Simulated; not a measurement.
Theory: DFT PBE, scalar-relativistic, plane waves, PAW. All cells share a 420 eV cutoff and Γ-centred k meshes spaced at most about 0.3 Å⁻¹ (about 0.25 or finer for metals, 2π included). No spin polarisation.

These are static total energies at zero pressure.

Problem. Which of these relaxed structures of Ga₂GeSe₂ is the lowest in energy?
A.

Space group P4/mmm (No. 123). a = 5.283 Å, b = 5.283 Å, c = 7.459 Å, α = 90.00°, β = 90.00°, γ = 90.00°
```csv
atom,site,symmetry,x,y,z
Ga,2f,mmm.,0.0000,0.5000,0.0000
Ge,1c,4/mmm,0.5000,0.5000,0.0000
Se,2h,4mm,0.5000,0.5000,0.3265
```

B.

Space group P-3m1 (No. 164). a = 3.884 Å, b = 3.884 Å, c = 22.251 Å, α = 90.00°, β = 90.00°, γ = 120.00°
```json
{"atom": "Ga", "site": "2d", "symmetry": "3m.", "x": "0.6667", "y": "0.3333", "z": "0.7672"}
{"atom": "Ga", "site": "2d", "symmetry": "3m.", "x": "0.6667", "y": "0.3333", "z": "0.6560"}
{"atom": "Ge", "site": "2d", "symmetry": "3m.", "x": "0.3333", "y": "0.6667", "z": "0.0174"}
{"atom": "Se", "site": "2c", "symmetry": "3m.", "x": "0.0000", "y": "0.0000", "z": "0.6048"}
{"atom": "Se", "site": "2c", "symmetry": "3m.", "x": "0.0000", "y": "0.0000", "z": "0.8186"}
```

C.

Space group R-3m:H (No. 166). a = 4.048 Å, b = 4.048 Å, c = 23.979 Å, α = 90.00°, β = 90.00°, γ = 120.00°
```csv
atom,site,symmetry,x,y,z
Ga,6c,3m,0.3333,0.6667,0.8696
Ge,3a,-3m,0.0000,0.0000,0.0000
Se,6c,3m,0.6667,0.3333,0.9327
```

Solution. B. The next of these, C, lies 130 meV/atom higher. Counting Ge or Se atoms around Ga (for each partner element, those within 1.25 times its shortest distance or 1.15 times the sum of covalent radii, where it is the nearest in units of that sum or under 1.3): B has Ga 3; C has Ga 3; A has Ga 2. B holds Ge–Ge nets (shortest 2.37 Å); A holds Se–Se pairs (shortest 2.59 Å) (bonds between like non-metal atoms; other contacts aren't counted). All come from invented guesses. The lowest form computed isn't among them: it has space group P-3m1 (No. 164), 27.6 Å³/atom and lies 96 meV/atom below the best shown.

Weakly bound directions are ill-defined at this level, which has no dispersion term (P-3m1), and this can change margins and order among such cells. Cells relaxed within their symmetry can be saddle points. Some candidate types were left out of the draw beforehand, so a known form may be missing.
